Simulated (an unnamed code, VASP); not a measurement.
MoS2: VASP beside the unnamed code

```
S Mo
1.0
     3.12517    0.00000    0.00000
    -1.56259    2.70648    0.00000
     0.00000    0.00000   27.61402
S Mo
2 1
Direct
  0.66667 0.33333 0.60155
  0.66667 0.33333 0.71798
  0.33333 0.66667 0.66186
```

Alike in both runs: task single point; functional PBEsol; dispersion D4; k mesh 18 × 18 × 1; occupations gaussian, width 0.04 eV; no spin polarisation.

|  | VASP | unnamed code |
| --- | --- | --- |
| version | VASP 6.6.1 | unnamed code |
| potentials or method | VASP PAW PBE potentials, release 64 (S, Mo_sv) | scalar-relativistic, plane waves, PAW |
| plane-wave cutoff (eV) | 520 | 420 |
| valence electrons in the cell | 26 | 26 |

|  | VASP | unnamed code | unnamed code less VASP |
| --- | --- | --- | --- |
| gap on the k mesh at the Fermi level (eV) | 1.72 | 1.72 | -0.003 |
| least direct gap on the mesh (eV) | 1.94 | 1.94 | -0.005 |
| rms of the force components (eV/Å) | 0.771 | 0.770 | -0.0005 |

With one functional, cell and mesh, what is left measures potentials, basis and numerics. The unnamed code warned: «pseudo_functional_mismatch».

Caveats: the PAW data sets were made with another functional, which shifts forces and pressure a little (VASP).

Time and hardware:

- unnamed code: 3.9 s of wall time on 4 threads of an Intel Xeon 6975P-C (Granite Rapids), started by `dft run input.yaml --threads 4 --pin off --max-ram 10240MiB --backend cpu --events-out ev --progress --plain --runs-dir out`.

Each run was timed once on a host shared with other jobs, which can slow it. A run may also have computed things that aren't shown. The unnamed code was a development build.
